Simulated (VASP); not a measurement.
**SnGe in VASP 6.6.1, single-point calculation**

INCAR

```
NSW = 0
IBRION = -1
LCHARG = .FALSE.
ENCUT = 520
SIGMA = 0.02
LREAL = .FALSE.
GGA = PS
PREC = Accurate
ISIF = 2
EDIFF = 1E-7
NBANDS = 21
LASPH = .TRUE.
LWAVE = .FALSE.
NELM = 54
ISMEAR = -1
ISYM = 1
```

KPOINTS

```
KPOINTS created by Atomic Simulation Environment
0
Gamma
8 8 8
0 0 0
```

POSCAR

```
Sn Ge
 1.0000000000000000
     0.0000000000000000    3.0655891980195684    3.0655891980195684
     3.0655891980195684    0.0000000000000000    3.0655891980195684
     3.0655891980195684    3.0655891980195684    0.0000000000000000
 Sn  Ge
   1   1
Cartesian
  0.0000000000000000 -0.0000000000000000 -0.0000000000000000
  1.5327945990097842  1.5327945990097842  1.5327945990097842
```

The recommended PBE PAW datasets give the neutral cell 28 valence electrons.

Command

```
mpirun -np 1 vasp_std
```

OSZICAR

```
N       E                     dE             d eps       ncg     rms          rms(c)
DAV:   1     0.214522283786E+03    0.21452E+03   -0.14404E+04  1324   0.278E+03
DAV:   2     0.231529383383E+02   -0.19137E+03   -0.18634E+03  1228   0.576E+02
DAV:   3    -0.797355292471E+01   -0.31126E+02   -0.30944E+02  1398   0.157E+02
DAV:   4    -0.922100068508E+01   -0.12474E+01   -0.12469E+01  1403   0.350E+01
DAV:   5    -0.925747073093E+01   -0.36470E-01   -0.36469E-01  1694   0.607E+00    0.325E+00
DAV:   6    -0.913795920771E+01    0.11951E+00   -0.10589E-01  1670   0.359E+00    0.183E+00
DAV:   7    -0.909853059008E+01    0.39429E-01   -0.83261E-02  1370   0.282E+00    0.314E-01
DAV:   8    -0.909828363522E+01    0.24695E-03   -0.10675E-02  1361   0.129E+00    0.860E-02
DAV:   9    -0.909859607677E+01   -0.31244E-03   -0.88304E-04  1433   0.276E-01    0.443E-02
DAV:  10    -0.909865950048E+01   -0.63424E-04   -0.12328E-04  1357   0.143E-01    0.856E-03
DAV:  11    -0.909866185920E+01   -0.23587E-05   -0.21601E-05  1661   0.787E-02    0.464E-03
DAV:  12    -0.909866236685E+01   -0.50765E-06   -0.26013E-06  1462   0.179E-02    0.118E-03
DAV:  13    -0.909866252332E+01   -0.15646E-06   -0.27679E-07  1236   0.597E-03    0.564E-04
DAV:  14    -0.909866251178E+01    0.11531E-07   -0.18437E-08   739   0.172E-03
   1 F= -.90986625E+01 E0= -.90985422E+01  d E =-.240707E-03
```

From OUTCAR

```
k-points           NKPTS =     29   k-points in BZ     NKDIM =     29   number of bands    NBANDS=     21

   NELECT =      28.0000    total number of electrons

   dimension x,y,z NGX =    32 NGY =   32 NGZ =   32
   dimension x,y,z NGXF=    64 NGYF=   64 NGZF=   64

  energy-cutoff  :      520.00
  volume of cell :       57.62
      direct lattice vectors                 reciprocal lattice vectors
     0.000000000  3.065589198  3.065589198    -0.163100783  0.163100783  0.163100783
     3.065589198  0.000000000  3.065589198     0.163100783 -0.163100783  0.163100783
     3.065589198  3.065589198  0.000000000     0.163100783  0.163100783 -0.163100783

 k-points in reciprocal lattice and weights: KPOINTS created by Atomic Simulation Env
   0.00000000  0.00000000  0.00000000       0.002
   0.12500000  0.00000000  0.00000000       0.016
   0.25000000  0.00000000  0.00000000       0.016
   0.37500000  0.00000000  0.00000000       0.016
   0.50000000  0.00000000  0.00000000       0.008
   0.12500000  0.12500000  0.00000000       0.012
   0.25000000  0.12500000  0.00000000       0.047
   0.37500000  0.12500000  0.00000000       0.047
   ...

 E-fermi :   5.0056

 k-point     1 :       0.0000    0.0000    0.0000
  band No.  band energies     occupation
      1     -19.4257      2.00000
      2     -19.4257      2.00000
      3     -19.4257      2.00000
      4     -19.4078      2.00000
      5     -19.4078      2.00000
      6     -16.3704      2.00000
      7     -16.3704      2.00000
      8     -16.3704      2.00000
      9     -16.3284      2.00000
     10     -16.3284      2.00000
     11      -6.3918      2.00000
     12       4.2983      2.00000
     13       5.1229      0.00564
     14       5.1229      0.00564
     15       5.1229      0.00564
     16       7.4751      0.00000
     17       7.4751      0.00000
     18       7.4751      0.00000
     19      10.6709      0.00000
     20      13.7313      0.00000
     21      13.7313      0.00000

 k-point     2 :       0.1250    0.0000    0.0000
  band No.  band energies     occupation
      1     -19.4259      2.00000
      2     -19.4259      2.00000
      3     -19.4257      2.00000
      4     -19.4074      2.00000
      5     -19.4074      2.00000
      6     -16.3714      2.00000
      7     -16.3685      2.00000
      8     -16.3685      2.00000
      9     -16.3287      2.00000
     10     -16.3287      2.00000
     11      -6.2283      2.00000
     12       2.7186      2.00000
     13       4.8335      1.99963
     14       4.8335      1.99963
     15       5.6622      0.00000
     16       7.8555      0.00000
     17       7.8556      0.00000
     18       8.1078      0.00000
     19      11.5194      0.00000
     20      12.8088      0.00000
     21      12.8088      0.00000

 ...

  Total       -0.1610229     -0.1610229     -0.1610229      0.0000000      0.0000000      0.0000000
  in kB       -4.4774054     -4.4774054     -4.4774054      0.0000000      0.0000000      0.0000000
  external PRESSURE =      -4.4774054 kB  Pullay stress =       0.0000000 kB

 POSITION                                       TOTAL-FORCE (eV/Angst)
 -----------------------------------------------------------------------------------
      0.00000      0.00000      0.00000        -0.000000     -0.000000     -0.000000
      1.53279      1.53279      1.53279         0.000000      0.000000      0.000000
 -----------------------------------------------------------------------------------
    total drift:                               -0.000001     -0.000001     -0.000001

  FREE ENERGIE OF THE ION-ELECTRON SYSTEM (eV)
  ---------------------------------------------------
  free  energy   TOTEN  =        -9.0986625118 eV

  energy  without entropy=       -9.0984218046  energy(sigma->0) =       -9.09854216
```

It converged. Results: gap between bands v and c on the k mesh -0.12 eV (bands overlap: a metal); least direct gap on the k mesh 0.00 eV; pressure -0.4 GPa. Band v is the last that the valence electrons fill when counted band by band, and c is the next.

On sound settings PBEsol gives a gap of -0.12 eV on its mesh and a pressure of -0.4 GPa for the intended cell.

The run took about 12 s on one core of a shared host (Intel Xeon 6975P-C) and held 0.18 GiB at most.
